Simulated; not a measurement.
The cell of BaZrO3 is invented: random cell by space group and Wyckoff sites (P-3, No. 147). Its size is a rough estimate.

```xyz
10
Lattice="5.3144 0.0000 0.0000 -2.6572 4.6024 0.0000 0.0000 0.0000 8.1179" Properties=species:S:1:pos:R:3 pbc="T T T"
Ba    0.0000    0.0000    6.4228
Ba    0.0000    0.0000    1.6951
Zr    0.0000    3.0683    1.9531
Zr    2.6572    1.5341    6.1648
O     0.8757    0.8617    4.8127
O     4.1303    0.3275    4.8127
O     2.9656    3.4132    4.8127
O     1.7815    3.7407    3.3052
O    -1.4731    4.2749    3.3052
O    -0.3084    1.1892    3.3052
```

All numbers below come from DFT PBE, scalar-relativistic, plane waves, PAW. Cutoff 420 eV, Gaussian smearing, Γ-centred meshes. Cell and atoms relax first on a coarse mesh, the cell is then made exact in the group found at 0.06 to 0.08 Å, and last on a converged mesh; the steps can't lower the symmetry of their start. No spin polarisation.

A guess keeps its type if space group and coordination stay and the shape of the cell changes little (axis ratios within about 15 %, angles within 6°); the volume may change.

Problem. Will the relaxed cell still be of the starting type?

Solution. It doesn't keep its type. The symmetry goes from P-3 (No. 147) to P-31m (No. 162). The volume per atom grows by 50.3 %, from 19.9 to 29.8 Å³. The shortest distance goes from 1.94 Å (O–O) to 2.12 Å (Zr–O). Counting neighbours within 15 % of an atom's shortest distance, the start has Ba 3, O 5, Zr 3 and the end Ba 3, O 2, Zr 6. In detail, at the end Ba is surrounded by 3 O at 2.45 Å, 3 O at 3.62 Å and 6 Zr at 3.95 Å; around Zr lie 6 O at 2.12 Å, 3 Zr at 3.31 Å and 6 Ba at 3.95 Å; O has 2 Zr at 2.12 Å and 1 Ba at 2.45 Å.

```
CELL_PARAMETERS angstrom
5.72625 0.00000 0.00000
-2.86312 4.95907 0.00000
0.00000 0.00000 10.50850
ATOMIC_POSITIONS crystal
Ba 0.00000 0.00000 0.70577
Ba 0.00000 0.00000 0.29423
Zr 0.33333 0.66667 0.50000
Zr 0.66667 0.33333 0.50000
O 0.39147 0.39147 0.61177
O 0.60853 0.00000 0.61177
O 0.00000 0.60853 0.61177
O 0.60853 0.60853 0.38823
O 0.39147 0.00000 0.38823
O 0.00000 0.39147 0.38823
```

The last run used a 6×6×4 mesh (in the run's order of axes) for its 10-atom cell and Gaussian smearing of 0.02 eV. Weakly bound directions are ill-defined at this level, which has no dispersion term. Symmetry constrained the relaxation, so the result can be a saddle point. Another cell of the same search, in Pm-3m, lies 245 meV/atom lower, so this cell isn't the stable form at this level.

Time and hardware: 4 of the runs behind this (PBE cell relaxation; inputs of 5 to 10 atoms) took 14 s to 13 min of wall time each, on one thread of Intel Xeon at 2.7 GHz. Launch command: `dft run input.yaml --threads 1 --pin off --max-ram 2560MiB --backend cpu --events-out ev --progress --plain --runs-dir out`. The hosts were shared with other jobs. The program was a development build.
